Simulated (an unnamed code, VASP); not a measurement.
ZnF2 in VASP and in the unnamed code

```
Zn F
1.0
     0.00000    2.49265    2.49265
     2.49265    0.00000    2.49265
     2.49265    2.49265    0.00000
Zn F
1 2
Direct
  0.00000 0.00000 0.00000
  0.25000 0.25000 0.25000
  0.75000 0.75000 0.75000
```

The cell was built by a generator and needn't be a form met in nature.

Alike in both runs: task single point; functional HSE06; k mesh 4 × 4 × 4; no spin polarisation.

```csv
,VASP,unnamed code
version,VASP 6.6.1,unnamed code
potentials or method,"VASP PAW PBE potentials, release 64 (Zn, F)","plane waves, PAW"
plane-wave cutoff (eV),520,420
occupations,"gaussian, width 0.01 eV",fixed
valence electrons in the cell,26,26
```

The unnamed code gave:

```
gap on the k mesh at the Fermi level (eV) : 5.91
pressure (GPa)                            : 2.3
```

Q: Which values does VASP return?

A: gap on the k mesh at the Fermi level (eV): 5.84; pressure (GPa): 3.1.

The unnamed code warned: «stress_exchange_threshold_loose».

Caveats: the k mesh is coarse (spacing up to 0.55 Å⁻¹), so the values aren't converged, least of all with exact exchange; the PAW data sets were made with another functional, which shifts forces and pressure a little (VASP). A k mesh can miss the band edges.

Cost of the runs:

- unnamed code: 6.5 s of wall time on 4 threads of an Intel Xeon Platinum 8259CL (Skylake/Cascade Lake), started by `dft run input.yaml --threads 4 --pin off --max-ram 3686MiB --backend cpu --events-out ev --progress --plain --runs-dir out`.

Each time is that of a single run on a shared host, so it is rough. A run may also have computed things that aren't shown. The unnamed code was a development build. These times show the scale of the cost.
